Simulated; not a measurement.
# BeS: stable or not

The cell was reached from a generator's guess, though it ends in a space group that the Crystallography Open Database lists for this formula.

Theory: DFT PBE, scalar-relativistic, plane waves, PAW. Settings of the last relaxation (2-atom cell): 420 eV, 8×8×8 k points, Gaussian smearing of 0.02 eV, no spin polarisation.

```
Be S
1.0
     0.00000    2.43817    2.43817
     2.43817    0.00000    2.43817
     2.43817    2.43817    0.00000
Be S
1 1
Direct
  0.25000 0.25000 0.25000
  0.00000 0.00000 0.00000
```

Formation energies are uncorrected and refer to the elements' standard structures at the same level.

Task: These tests were run: energy against the elements; random kick, then relaxation without symmetry; phonons on a 4×4×4 q mesh; elastic tensor. What do they show?

Result:

```json
{"test": "energy against the elements", "result": "−1.070 eV/atom"}
{"test": "random kick, then relaxation without symmetry", "result": "returns"}
{"test": "phonons on a 4×4×4 q mesh", "result": "no imaginary mode on the mesh"}
{"test": "elastic tensor", "result": "least eigenvalue 82 GPa"}
```

It fails none of these tests. Other phases of the system weren't compared here, so this isn't yet thermodynamic stability.

The reference form of S is held partly by dispersion forces, which this level lacks. The kick test ran on a coarse mesh. The run for the phonons used an 8×8×8 k mesh. The run for the elastic tensor used an 8×8×8 k mesh.

Wall time of the runs, where recorded: PBE cell relaxation (3 runs, 2 to 6 atoms), 1.4 s to 3 min each; PBE single point (6 atoms), 8.7 s; PBE elastic-constant run (2 atoms), 29 s; PBE phonon run, 92 s. They ran on one thread of Arm Neoverse V1. Launch command: `dft run input.yaml --threads 1 --pin off --max-ram 2560MiB --backend cpu --events-out ev --progress --plain --runs-dir out`. This isn't a like-for-like benchmark. The hosts were shared, and the program was a development build.
